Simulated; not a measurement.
Level of theory: DFT PBE, scalar-relativistic, plane waves, PAW, and for the lanthanide a 4f-in-core norm-conserving potential. Settings: cutoff 660 eV, Γ-centred meshes spaced at most about 0.3 Å⁻¹, and about 0.25 Å⁻¹ or finer for metals (2π included), Gaussian smearing. No spin polarisation.

Temperature and zero-point effects are left out.

Two relaxed structures of PrMo₂:

A.

```
CELL_PARAMETERS angstrom
3.54974 0.00000 0.00000
0.00000 3.54974 0.00000
0.00000 0.00000 11.42738
ATOMIC_POSITIONS crystal
Pr 0.00000 0.00000 0.00000
Pr 0.50000 0.50000 0.50000
Mo 0.00000 0.50000 0.26994
Mo 0.00000 0.50000 0.76994
Mo 0.50000 0.00000 0.73006
Mo 0.50000 0.00000 0.23006
```

B.

```
CELL_PARAMETERS angstrom
3.01944 0.00000 0.00000
0.00000 3.01944 0.00000
0.00000 0.00000 7.32950
ATOMIC_POSITIONS crystal
Pr 0.00000 0.00000 0.00000
Mo 0.50000 0.50000 0.64856
Mo 0.50000 0.50000 0.35144
```

**Question.** Which would you expect to be lower, and how large is the difference?

**Answer.** A is lower, by 0.34 eV/atom. A has space group P4_2/nmc (No. 137), 24.0 Å³/atom and no gap on its mesh; B has space group P4/mmm (No. 123), 22.3 Å³/atom and no gap. Counting all near atoms (those within 1.25 times the shortest distance at each site; a plus sign parts nearer from farther groups), A has Pr 4+8, Mo 4+2 and B has Pr 4+8, Mo 1. The lower one is the more open, so pressure narrows the difference. Even the lower one lies +0.73 eV/atom against the reference forms of the elements (uncorrected), so neither is stable at this level. In A, Pr is surrounded by 4 Mo at 3.17 Å, 4 Pr at 3.55 Å and 4 Mo at 3.56 Å; around Mo lie 4 Mo at 2.55 Å, 2 Pr at 3.17 Å, 4 Mo at 3.55 Å and 2 Pr at 3.56 Å. In B, Pr has 4 Pr at 3.02 Å, 8 Mo at 3.35 Å and 4 Pr at 4.27 Å; around Mo lie 1 Mo at 2.18 Å, 4 Mo at 3.02 Å and 4 Pr at 3.35 Å. Both come from invented guesses. The lowest form computed isn't among them: it has the MoSi2 (C11b) type, space group I4/mmm (No. 139), 20.9 Å³/atom and lies 0.36 eV/atom below the best shown.

Cells relaxed within their symmetry can be saddle points. Some types were kept out of the candidates beforehand, so the set may lack a known form.

The lanthanide is trivalent by construction, without f bands, f moments or other valences.
